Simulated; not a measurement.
Theory: DFT PBE, scalar-relativistic, plane waves, PAW. Settings: cutoff 420 eV, Γ-centred meshes spaced at most about 0.3 Å⁻¹, and about 0.25 Å⁻¹ or finer for metals (2π included), Gaussian smearing. Spin is collinear.

These are static total energies at zero pressure.

Two relaxed structures of Ti3N2O:

A. (parallel moments up to 0.3 μB)

Space group P-62m (No. 189). a = 4.999 Å, b = 4.999 Å, c = 2.730 Å, α = 90.00°, β = 90.00°, γ = 120.00°
```
atom  site  symmetry       x       y       z
  Ti    3f       m2m  0.3413  0.3413  0.0000
   N    2d      -6..  0.6667  0.3333  0.5000
   O    1b      -62m  0.0000  0.0000  0.5000
```

B. (parallel moments up to 0.3 μB)

Space group P-6m2 (No. 187). a = 2.885 Å, b = 2.885 Å, c = 8.208 Å, α = 90.00°, β = 90.00°, γ = 120.00°
```json
{"atom": "Ti", "site": "1e", "symmetry": "-6m2", "x": "0.6667", "y": "0.3333", "z": "0.0000"}
{"atom": "Ti", "site": "2i", "symmetry": "3m.", "x": "0.6667", "y": "0.3333", "z": "0.3261"}
{"atom": "N", "site": "2g", "symmetry": "3m.", "x": "0.0000", "y": "0.0000", "z": "0.1687"}
{"atom": "O", "site": "1b", "symmetry": "-6m2", "x": "0.0000", "y": "0.0000", "z": "0.5000"}
```

Question: Which arrangement of the elements on these sites is preferred, and by what margin?

Answer: A is lower, by 8 meV/atom. The two share one framework of sites and differ in which element sits where. A has N and O ordered on tungsten carbide sites, space group P-62m (No. 189), 9.8 Å³/atom and no gap on its mesh; B has N and O ordered on tungsten carbide sites, space group P-6m2 (No. 187), 9.9 Å³/atom and no gap. Counting N or O atoms around Ti (for each partner element, those within 1.25 times its shortest distance or 1.15 times the sum of covalent radii, where it is the nearest in units of that sum or under 1.3), A and B both have Ti 6. In A, Ti is surrounded by 4 N at 2.14 Å, 2 O at 2.18 Å and 8 Ti at 2.73–2.96 Å; N is surrounded by 6 Ti at 2.14 Å; O has 6 Ti at 2.18 Å. In B, Ti on a site of symmetry -6m2 has 6 N at 2.17 Å, 2 Ti at 2.68 Å and 6 Ti at 2.89 Å; N is surrounded by 6 Ti at 2.11–2.17 Å and 1 O at 2.72 Å; around O lie 6 Ti at 2.19 Å, 2 N at 2.72 Å and 6 O at 2.89 Å; 1 more site not described. Both come from invented guesses.

The k mesh leaves some 4 meV/atom of noise in the energy of each metallic cell. The magnetic state reached may not be the lowest. Cells relaxed within their symmetry can be saddle points.
